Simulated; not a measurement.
Level of theory: DFT PBE, scalar-relativistic, plane waves, PAW. All cells share a 420 eV cutoff and Γ-centred k meshes spaced at most about 0.3 Å⁻¹ (about 0.25 or finer for metals, 2π included). Spin is collinear in cells that carry moments; the others ran without spin or lost their moments.

These are static total energies at zero pressure.

Question: Order these relaxed structures of ScSbTe3 by energy, lowest first, with the energy over the lowest of them.
A.
(parallel moments up to 0.4 μB)
```cif
data_structure
_symmetry_space_group_name_H-M 'Pm-3m'
_symmetry_Int_Tables_number 221
_cell_length_a 5.6694
_cell_length_b 5.6694
_cell_length_c 5.6694
_cell_angle_alpha 90.000
_cell_angle_beta 90.000
_cell_angle_gamma 90.000
_cell_volume 182.23
loop_
_atom_site_label
_atom_site_type_symbol
_atom_site_symmetry_multiplicity
_atom_site_Wyckoff_symbol
_atom_site_fract_x
_atom_site_fract_y
_atom_site_fract_z
_atom_site_occupancy
Sc1 Sc 1 b 0.50000 0.50000 0.50000 1
Sb1 Sb 1 a 0.00000 0.00000 0.00000 1
Te1 Te 3 d 0.00000 0.00000 0.50000 1
```

B.
(no moments)
```cif
data_structure
_symmetry_space_group_name_H-M 'P6/mmm'
_symmetry_Int_Tables_number 191
_cell_length_a 6.5082
_cell_length_b 6.5082
_cell_length_c 5.4281
_cell_angle_alpha 90.000
_cell_angle_beta 90.000
_cell_angle_gamma 120.000
_cell_volume 199.11
loop_
_atom_site_label
_atom_site_type_symbol
_atom_site_symmetry_multiplicity
_atom_site_Wyckoff_symbol
_atom_site_fract_x
_atom_site_fract_y
_atom_site_fract_z
_atom_site_occupancy
Sc1 Sc 1 b 0.00000 0.00000 0.50000 1
Sb1 Sb 1 a 0.00000 0.00000 0.00000 1
Te1 Te 3 f 0.00000 0.50000 0.00000 1
```

C.
(no moments)
```cif
data_structure
_symmetry_space_group_name_H-M 'P4/mmm'
_symmetry_Int_Tables_number 123
_cell_length_a 4.0094
_cell_length_b 4.0094
_cell_length_c 10.1567
_cell_angle_alpha 90.000
_cell_angle_beta 90.000
_cell_angle_gamma 90.000
_cell_volume 163.27
loop_
_atom_site_label
_atom_site_type_symbol
_atom_site_symmetry_multiplicity
_atom_site_Wyckoff_symbol
_atom_site_fract_x
_atom_site_fract_y
_atom_site_fract_z
_atom_site_occupancy
Sc1 Sc 1 d 0.50000 0.50000 0.50000 1
Sb1 Sb 1 c 0.50000 0.50000 0.00000 1
Te1 Te 1 b 0.00000 0.00000 0.50000 1
Te2 Te 2 g 0.00000 0.00000 0.83710 1
```

D.
(no moments)
```cif
data_structure
_symmetry_space_group_name_H-M 'R3m:H'
_symmetry_Int_Tables_number 160
_cell_length_a 8.0061
_cell_length_b 8.0061
_cell_length_c 10.6995
_cell_angle_alpha 90.000
_cell_angle_beta 90.000
_cell_angle_gamma 120.000
_cell_volume 593.94
loop_
_atom_site_label
_atom_site_type_symbol
_atom_site_symmetry_multiplicity
_atom_site_Wyckoff_symbol
_atom_site_fract_x
_atom_site_fract_y
_atom_site_fract_z
_atom_site_occupancy
Sc1 Sc 3 a 0.33333 0.66667 0.14053 1
Sb1 Sb 3 a 0.33333 0.66667 0.82406 1
Te1 Te 9 b 0.16743 0.83257 0.31026 1
```

Answer: D (0 meV/atom), C (444 meV/atom), B (821 meV/atom), A (842 meV/atom). Forms: D R3m; C P4/mmm; B P6/mmm; A cubic perovskite type, Pm-3m. All come from invented guesses.

For metals, differences of a few meV/atom aren't resolved. These runs have no spin–orbit coupling, which can matter for Sb and Te. Another magnetic order may lie lower. Cells relaxed within their symmetry can be saddle points. Some candidate types were left out of the draw beforehand, so a known form may be missing.
